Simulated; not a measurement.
Is this K₂S structure a true minimum?

The cell was reached from a generator's guess, though it ends in a space group that the Crystallography Open Database lists for this formula.

Computed with an electronic-structure code, DFT PBE, scalar-relativistic, plane waves, PAW. Plane waves to 420 eV, a k mesh through Γ of 6×6×6 on the computed 3-atom cell and Gaussian smearing (0.02 eV); no spin polarisation.

The cell below (3 atoms, space group Fm-3m (No. 225)) is relaxed within its symmetry.

```xyz
3
Lattice="0.0000 3.7292 3.7292 3.7292 0.0000 3.7292 3.7292 3.7292 0.0000" Properties=species:S:1:pos:R:3 pbc="T T T"
K     1.8646    1.8646    1.8646
K     5.5938    5.5938    5.5938
S     3.7292    3.7292    3.7292
```

For the test a repeat of it with 6 atoms (edges 5.27, 5.27, 9.13 Å) was strained at random (σ = 1.5 % a component), the atoms were moved at random (σ = 0.15 Å), and all was relaxed again on a coarse 4×4×4 mesh (in the run’s order of axes) with 0.10 eV smearing, with no symmetry imposed.

**Question.** Is the structure stable against such a distortion?

**Answer.** It returns, within 1 meV/atom of the unmoved cell on that mesh and with the same symmetry when read at 0.1 Å (P-1 at 0.01 Å, so small strains and shifts remain). No instability shows in this cell; modes of other wave vectors, which need another repeat, aren't tested.

Wall-clock times, where recorded: PBE single point (6 atoms), 4.2 s; PBE cell relaxation (2 runs, 3 to 6 atoms), 3.6 to 74 s each. They ran on one thread of Arm Neoverse V2. Launch command: `dft run input.yaml --threads 1 --pin off --max-ram 2560MiB --backend cpu --events-out ev --progress --plain --runs-dir out`. This isn't a like-for-like benchmark. The hosts were shared, so the times are rough. The program was a development build.
